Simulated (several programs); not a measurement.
AlGaN₂ (ordering on rocksalt): methods side by side

AlGaN₂ as one 4-atom ordering (R-3m) on the rocksalt lattice, relaxed with r2SCAN in the unnamed code, was computed with several methods. It is trigonal, R-3m (No. 166); conventional cell a = 2.921 Å, c = 14.312 Å, 8.81 Å³ an atom. Al is surrounded by 6 N at 2.04 Å; Ga is surrounded by 6 N at 2.09 Å; N is surrounded by 3 Al at 2.04 Å and 3 Ga at 2.09 Å. All values are calculated for a non-magnetic cell, which may be hypothetical.

```
CELL_PARAMETERS angstrom
1.46028 0.84309 4.77069
-1.46028 0.84309 4.77069
0.00000 -1.68618 4.77069
ATOMIC_POSITIONS crystal
Al 0.00000 0.00000 0.00000
Ga 0.50000 0.50000 0.50000
N 0.25340 0.25340 0.25340
N 0.74660 0.74660 0.74660
```

Gaps and times are for a single point on this cell; volume and bulk modulus come from each method's own relaxation or energy curve at fixed shape, which is too stiff where a cell has free coordinates or axes. Times are rough, from shared hosts (AMD EPYC 9R45 96-Core Processor; Arm Neoverse V1). A double dagger marks a value from a curve with shape and coordinates held. A star marks a curve whose lowest point is an end point. Gaps from k meshes are read at a limited set of points (mesh, symmetry points, PBE's band edges), so each method's own least gap may be somewhat smaller. Minimal bases can be far off for gaps. Times of the plane-wave ladder aren't listed, since it ran on unlike processors and cards. GLLB-SC's gap includes the derivative discontinuity. G0W0 is at finite bands, cutoff and mesh. d marks a direct gap, i an indirect one (no mark: not told apart), a dash a value that wasn't computed or didn't pass its checks.

```csv
method,kind,gap (eV),own volume (Å³/atom),bulk modulus (GPa),atoms computed,processor time
light PBE (260 eV and a coarse mesh),light plane-wave,2.32 i,–,–,4,0.95 s
PBE,semilocal,2.42 i,9.08,232‡,4,–
PBE+SOC,semilocal,2.42 i,–,–,4,–
r2SCAN,semilocal,3.06 i,8.81,261‡,4,–
PBE/single zeta (GPAW),small basis,1.20 i,–,–,4,–
GLLB-SC (GPAW),model potential,4.16,–,–,4,–
PBE/SZV (CP2K),small basis,1.68 i,9.66*‡,194*‡,4,–
PBE/DZVP (CP2K),small basis,2.35 i,9.13‡,225‡,4,–
PBE0,hybrid,4.50 i,–,–,4,–
HSE06,hybrid,3.78 i,–,–,4,–
G0W0@r2SCAN (140 eV screening cutoff),many-body,3.94,–,–,4,–
G0W0@HSE06 (140 eV screening cutoff),many-body,4.23,–,–,4,–
G0W0@PBE (210 eV screening cutoff),many-body,3.63,–,–,4,–
```

Against HSE06 (3.78 eV) and with closed or daggered gaps left aside, the nearest gap at the points sampled is that of G0W0@PBE (210 eV screening cutoff) (-0.15 eV) and the farthest that of PBE/single zeta (GPAW) (-2.58 eV). HSE06 is only a yardstick of convenience, and nearness to it can be luck.

Volumes against r2SCAN's: PBE +3.0 %.

Only the rows marked +SOC include spin-orbit coupling.
